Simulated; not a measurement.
# LaN (zincblende): exact exchange against the cheap answer (a further series)

Aim: see how the gap and pressure of LaN (zincblende) move with the amount and range of exact exchange, and what each run costs. The cell was built by placing the elements on the sites of a structure type; the runs don't test whether it is the stable form.

Computed with an electronic-structure code (DFT at several levels, plane waves, PAW, unless a step's input says otherwise).

2 further runs of the same task are left out: 2 set aside as unsound or not needed.

### 1 The system as given

The structure is cubic, space group F-43m (No. 216). The conventional cell has a = 5.613 Å, b = 5.613 Å, c = 5.613 Å, α = 90.00°, β = 90.00°, γ = 90.00°. La (site symmetry -43m) is surrounded by 4 N at 2.43 Å. N (site symmetry -43m) is surrounded by 4 La at 2.43 Å.

Structure file:

```cif
data_structure
_symmetry_space_group_name_H-M 'P 1'
_symmetry_Int_Tables_number 1
_cell_length_a 3.9690
_cell_length_b 3.9690
_cell_length_c 3.9690
_cell_angle_alpha 60.000
_cell_angle_beta 60.000
_cell_angle_gamma 60.000
_cell_volume 44.21
loop_
_atom_site_label
_atom_site_type_symbol
_atom_site_fract_x
_atom_site_fract_y
_atom_site_fract_z
_atom_site_occupancy
La1 La 0.00000 0.00000 0.00000 1
N1 N 0.25000 0.25000 0.25000 1
```

An earlier run at PBE left this cell at 22.105 Å³/atom and 0.00 GPa (8×8×8 mesh), gap on the mesh 1.17 eV.

All runs below keep this geometry.

Levels to run, all on a 4×4×4 mesh: PBE0 form (fraction 0.05); PBE0 + D4; PBE0 form (fraction 0.1); HSE06 form (fraction 0.1). Hardware: 4 threads of Arm Neoverse N1, shared host.

An earlier series ran PBE on this mesh: volume 22.105 Å³/atom, pressure -0.24 GPa, mesh gap 1.18 eV.

### 2 PBE0 form (fraction 0.05)

input.yaml

```yaml
crystal:
  lattice:
    - [0.0, 2.8064815652, 2.8064815652]
    - [2.8064815652, 0.0, 2.8064815652]
    - [2.8064815652, 2.8064815652, 0.0]
  atoms:
    - { symbol: La, position: [0.0, 0.0, 0.0] }
    - { symbol: "N", position: [0.25, 0.25, 0.25] }
basis:
  ecutwfc: 420
  ecutrho_ratio: 4
kpoints:
  mp_grid: { grid: [4, 4, 4] }
hamiltonian:
  xc: { exchange: pbe, correlation: pbe, exx: { coeff: 0.05 } }
scf:
  occupations: { method: gaussian, width: 0.05 }
  n_extra_bands: 9
output:
  forces: true
  stress: true
  eigenvalues: true
  populations: true
  hubbard: { sites: [{ species: La, l: f }] }
  dos: { projected: true, de: 0.02 }
```

Started as:

```bash
$ dft run input.yaml --threads 4 --pin off --max-ram 6144MiB --backend cpu --events-out ev --progress --plain --runs-dir out
```

The log of the run:

```text
Warning: output.stress: scf.convergence.dr2_threshold = 1e-7 eV (the SCF's general default) is looser than the 2e-10 eV advised for a printed stress (1e-10 eV for each atom of the cell: 2). What an SCF threshold leaves in a stress goes as its square root, and in the free energy as the threshold itself, and one threshold admits the most on a small cell: of the crystals measured, under no hybrid functional and no lock of the moments, on runs that ended without the residual-converged pass, on stresses that held no estimate of that error, the worst erred by over 100 MPa in a component at 1e-7 eV an atom and by under 5 at 1e-10. Set scf.convergence.dr2_threshold to 2e-10 eV or tighter. The threshold is an SCF's pass mark: one that does not reach it within its budget of iterations ends unconverged, or closes short of it on a stop that the run arms, and scf.convergence.dr2_threshold's page says what that costs each kind of run
Warning: output.stress: scf.exx.energy_threshold = 1e-6 eV is looser than the 2e-8 eV advised for a stress under a hybrid functional (1e-8 eV for each atom of the cell: 2). Every SCF of the exchange loop can meet its threshold on dr2 while the loop round them stops early: no threshold on dr2 bounds what that leaves in the stress. Set scf.exx.energy_threshold to 2e-8 eV or tighter. The threshold is the loop's pass mark: a loop that does not reach it within its budget of cycles ends unconverged, and scf.exx.energy_threshold's page has the law
Warning: RAYON_NUM_THREADS=4 ignored (pool sized by the plan → 4); use --threads N
La: projections on atomic orbitals take those of the free atom [Kr 4d10] 4f0 5s2 5p6 5d1 6s2, of charge +0.00 (hamiltonian.pseudopotentials.projection_atoms); the dataset's partial waves leave at most 1.9e-5 of an orbital's norm unspanned inside its sphere
scf.n_extra_bands = 9 over 8 filled bands (N_el = 16.0): the run solves 17 bands
Engine: dft, aarch64-unknown-linux-gnu
Pseudopotentials: kind: paw
Pseudopotential: La, paw, valence charge 11, recommended cutoff 420 eV (normal), La.paw
Pseudopotential: N, paw, valence charge 5, recommended cutoff 420 eV (normal), N.paw
Functional definition: unnamed
  parameter a_1 = 0.05
  exchange = (1 - a_1)*pbe_x + a_1*exact_x
  correlation = pbe_c
Crystal: 2 atoms, lattice volume = 44.210 Å³
Basis set: ecut = 420 eV, 869 PW (Γ), exchange–correlation on 54×54×54 points (8 copies of the dense FFT grid, shifted against one another)
Bands: 17, of which v1, the nominal top of the filled ones, is band 8 counted from 1 (7 counted from 0)
Symmetry: 24 space group operations
Space group: F-43m (ITA 216), of the structure as read, at distance tolerance 3.5e-5 Å
k-points: 8 of 64 (time reversal used)
Non-local potential: La, projectors of the file, l = 0: 3, l = 1: 2, l = 2: 2, l = 3: 3
Non-local potential: N, projectors of the file, l = 0: 2, l = 1: 2, l = 2: 1
PAW form: soft (Blöchl's): semilocal exchange-correlation on the pseudo side does not see the compensation charge
PAW frozen core: La, regenerated for the run's functional, and the local potential with it (the file was generated under x = pbe(κ = 0.804, μ = 0.2195149727645171), c = pbe(β = 0.06672455060314922))
PAW frozen core: N, regenerated for the run's functional, and the local potential with it (the file was generated under x = pbe(κ = 0.804, μ = 0.2195149727645171), c = pbe(β = 0.06672455060314922))
PAW one-centre angular grid: La, 590 points (default); XC on 64 Gauss nodes
PAW one-centre angular grid: N, 110 points (default); XC on 64 Gauss nodes
Initial density: superposition of atomic densities (neutral atoms: chi_scale 0, normalization atom), corrected by the library's trained network
Initial wavefunctions: pseudopotential atomic-orbital guess
Functional: x = pbe(κ = 0.804, μ = 0.2195149727645171), c = pbe(β = 0.06672455060314922), warm-up for x = 0.95 pbe(κ = 0.804, μ = 0.2195149727645171) + 0.05 exact, c = pbe(β = 0.06672455060314922)
SCF iter   1: F=—  HF=-6636.579690 eV  |F-HF|=—  |Δ(HF+E_count)|=         —  Δρ=3.40e-3  dr2=6.13e-3  ethr=1.77e-3  ⟨swp⟩=5.5  Hψ=598  notcnv=0
preconditioner: auto → none  [insulator: Δε(μ)=1.199 eV  Ē_g=12.461 eV  σ=0.050 eV  W_gap=1.00  n_scr=14 (ndim 8)  ℏωp=20.9 eV  f_vac=0.000  D(μ)=0.00/eV (n_scr^D=0)]
iter 2 solved again at ethr=2.90e-6 eV; its pass at ethr=3.83e-5 eV (dr2=4.64e-4 eV) is discarded
SCF iter   2: F=—  HF=-6636.580300 eV  |F-HF|=—  |Δ(HF+E_count)|=   6.10e-4  Δρ=1.33e-3  dr2=4.56e-4  ethr=2.90e-6  ⟨swp⟩=2.6  Hψ=557  notcnv=0
SCF iter   3: F=-6636.580644 eV  HF=-6636.580609 eV  |F-HF|=3.54e-5  |Δ(HF+E_count)|=   3.09e-4  Δρ=3.66e-4  dr2=4.71e-5  ethr=2.85e-6  ⟨swp⟩=3.6  Hψ=244  notcnv=0  defer=1
SCF 1 stopped early in 3 iterations: F = -6636.580644 eV  dr2 = 4.71e-5
Initial density: handed on by an earlier stage of this run
Initial wavefunctions: those handed on with the density
Functional: x = 0.95 pbe(κ = 0.804, μ = 0.2195149727645171) + 0.05 exact, c = pbe(β = 0.06672455060314922)
Frozen-core exchange: fock
SCF iter   1: F=—  HF=-6637.224929 eV  |F-HF|=—  |Δ(HF+E_count)|=         —  Δρ=3.03e-3  dr2=7.91e-3  ethr=2.94e-6  ⟨swp⟩=9.2  Hψ=687  notcnv=0
preconditioner: auto → none  [insulator: Δε(μ)=1.545 eV  Ē_g=13.227 eV  σ=0.050 eV  W_gap=1.00  n_scr=14 (ndim 8)  ℏωp=20.9 eV  f_vac=0.000  D(μ)=0.00/eV (n_scr^D=0)]
SCF iter   2: F=—  HF=-6637.224579 eV  |F-HF|=—  |Δ(HF+E_count)|=   3.51e-4  Δρ=4.03e-3  dr2=8.41e-3  ethr=2.94e-6  ⟨swp⟩=5.0  Hψ=475  notcnv=0
SCF iter   3: F=—  HF=-6637.223043 eV  |F-HF|=—  |Δ(HF+E_count)|=   1.54e-3  Δρ=6.91e-4  dr2=1.94e-4  ethr=2.94e-6  ⟨swp⟩=4.8  Hψ=364  notcnv=0
SCF iter   4: F=—  HF=-6637.223225 eV  |F-HF|=—  |Δ(HF+E_count)|=   1.82e-4  Δρ=2.51e-4  dr2=3.18e-5  ethr=1.15e-6  ⟨swp⟩=2.2  Hψ=207  notcnv=0
SCF iter   5: F=—  HF=-6637.223227 eV  |F-HF|=—  |Δ(HF+E_count)|=   2.05e-6  Δρ=1.18e-4  dr2=3.71e-6  ethr=1.96e-7  ⟨swp⟩=3.9  Hψ=248  notcnv=0
SCF iter   6: F=—  HF=-6637.223228 eV  |F-HF|=—  |Δ(HF+E_count)|=   1.35e-6  Δρ=2.40e-5  dr2=2.88e-7  ethr=2.04e-8  ⟨swp⟩=4.4  Hψ=328  notcnv=0  defer=1
SCF iter   7: F=-6637.223228 eV  HF=-6637.223228 eV  |F-HF|=5.48e-8  |Δ(HF+E_count)|=   2.41e-8  Δρ=6.68e-6  dr2=5.93e-8  ethr=1.59e-9  ⟨swp⟩=4.0  Hψ=331  notcnv=0
SCF 2 converged in 7 iterations: F = -6637.223228 eV  dr2 = 5.93e-8
hybrid outer 1: dexx = +2.074e-4 eV, tail = 2.17e-7 eV
Frozen-core exchange: fock
SCF iter   1: F=—  HF=-6637.223229 eV  |F-HF|=—  |Δ(HF+E_count)|=         —  Δρ=1.40e-5  dr2=1.16e-7  ethr=6.79e-9  ⟨swp⟩=6.1  Hψ=460  notcnv=0
preconditioner: auto → none  [insulator: Δε(μ)=1.512 eV  Ē_g=13.155 eV  σ=0.050 eV  W_gap=1.00  n_scr=14 (ndim 8)  ℏωp=20.9 eV  f_vac=0.000  D(μ)=0.00/eV (n_scr^D=0)]
SCF iter   2: F=-6637.223229 eV  HF=-6637.223229 eV  |F-HF|=1.55e-9  |Δ(HF+E_count)|=   2.35e-8  Δρ=2.20e-6  dr2=2.33e-9  ethr=7.24e-10  ⟨swp⟩=3.4  Hψ=226  notcnv=0
SCF 3 converged in 2 iterations: F = -6637.223229 eV  dr2 = 2.33e-9
  Residual-converged pass: ⟨swp⟩=4.0  Hψ=289  notcnv=0  max |occ|·‖R‖ = 2.3e-6 eV (tolerance 2.4e-6 eV)  dr2=8.28e-10  dr2_onsite=9.50e-11  max |Δocc| = 2.7e-108
hybrid outer 2: dexx = +3.061e-9 eV, tail = 4.90e-9 eV, Δε = 2.10e-4 eV (about 3.15e-5 eV left of the loop's levels)
hybrid SCF converged: 2 outer / 9 inner (+3 warm-up), last move |dexx| = 3.06e-9 eV, tail = 4.90e-9 eV
Stability not checked: this state was not tested for a lower state beside it, because the functional holds exact exchange (a hybrid, or Hartree-Fock), whose exchange loop this test does not read (fock_operator; see scf.lower_state_search)
Free energy (F): -6637.223229 eV
Frozen-core exchange: fock
Harris-Foulkes:  -6637.223229 eV  (|F-HF|=1.55e-9)
Internal energy: -6637.223229 eV  (E = F + TS)
E sigma→0 (E₀):  -6637.223229 eV
Fermi energy:    9.751036 eV
--- Per-component energies (eV) ---
  E_band       = -38.182893
  E_kinetic    = 322.443629
  E_local      = -580.493240  (includes V_loc(G=0)·N_el)
  E_nonlocal   = 140.852621
  E_hartree    = 195.877453
  E_xc         = -191.288678
  E_vxc        = -214.869902  (∫ρ·V_xc dr)
  E_exx        = -8.326564  (= α·E_x^exact, valence–valence)
  E_paw        = -5544.462215  (= ΣΔE_a)
  E_vpaw       = -81.218490  (= ΣTr[D̂ρ^β])
  E_aug_tail   = 0.000090  (compensation charges beyond the density's cutoff)
  E_ewald      = -971.787250
  E_core_change = -0.039078  (= ΣΔE_core)
  E_smearing   = -0.000000  (= −TS)
  E_closure    = 0.000004  (closes the sum)
  Σ components = -6637.223229   (vs F -6637.223229, Δ=0.00e0)
--- Forces (eV/Å), atoms counted from 1 ---
  atom   1  La     0.00000000     0.00000000     0.00000000
  atom   2  N     -0.00000000     0.00000000     0.00000000
  max |Σ_I F_I| component: 5.18e-16 eV/Å
--- Stress (GPa, compression-positive) ---
       -0.438853       0.000000      -0.000000
       -0.000000      -0.438853       0.000000
       -0.000000       0.000000      -0.438853
  P = ⅓ Tr σ = -0.4389 GPa (-4.389 kbar)
--- Band table (eV; the first three rows and the last of 8) ---
  k-point 0: bands = ["-22.3560", "-5.4798", "-5.4798", "-5.4798", "-2.8836", "7.0097", "7.0097", "7.0097", "10.5054", "13.3802", "13.3802", "13.3802", "14.0140", "14.0140", "14.0140", "14.3244", "14.3244"]
  k-point 1: bands = ["-22.2860", "-6.5373", "-5.5683", "-5.5683", "-2.0867", "7.2427", "7.3442", "7.3442", "11.7971", "13.1499", "13.1499", "13.3036", "13.8641", "13.8641", "14.0218", "14.5380", "14.5380"]
  k-point 2: bands = ["-22.2143", "-7.2628", "-5.6536", "-5.6536", "-1.7108", "7.6021", "7.6021", "8.3655", "11.9771", "13.2119", "13.2611", "13.2611", "13.8764", "13.8764", "14.0297", "14.8771", "15.0094"]
  k-point 7: bands = ["-22.1670", "-7.2198", "-6.1856", "-5.9492", "-1.1239", "7.6457", "7.8023", "8.7790", "11.6657", "12.7264", "13.4592", "13.5527", "13.8280", "13.9020", "14.1088", "14.1476", "14.3202"]
--- Löwdin populations: 2 sites ---
  site symbol       q [e]
     0     La     10.3592
     1      N      5.6108
  spilling = 0.001872 (of n_electrons = 16.000000)
--- Occupation matrices: 1 shell (Löwdin-built; ε = 2.00e-2, provisional) ---
  La0 f_4F: site group Td (-43m)
  La0 f_4F -      Tr n = 0.1180  λ = 0.011 0.011 0.011 0.021 0.021 0.021 0.023  [7× z3 0.14 (T1 0.43) T1(0.43)]
  Tr n, λ and their labels are of the run-group-symmetrised matrices; stabiliser: 48 of 48 elements of G0×{1,Θ} (closed), max defect 9.1e-17 at τ = 4.2e-3
```

Wall time 9.4 s (4 threads of Arm Neoverse N1, shared host); peak memory 0.64 GiB.

This gives: volume 22.105 Å³/atom, pressure -0.44 GPa, gap on the mesh 1.51 eV.

States per cell in windows of 1 eV (zero at the valence-band top), total and by projection:

```
from  to  total  La 4f  N 2p  La 5d
  -7  -6   0.00   0.00  0.00   0.00
  -6  -5   0.00   0.00  0.00   0.00
  -5  -4   0.00   0.00  0.00   0.00
  -4  -3   0.00   0.00  0.00   0.00
  -3  -2   0.36   0.01  0.20   0.12
  -2  -1   3.28   0.10  2.00   0.96
  -1   0   2.35   0.10  1.64   0.44
   0   1   0.00   0.00  0.00   0.00
   1   2   0.01   0.00  0.00   0.00
   2   3   1.96   0.42  0.15   1.00
   3   4   1.67   0.71  0.16   0.69
   4   5   8.28   7.45  0.06   0.65
```

[end of part 1 of 3]
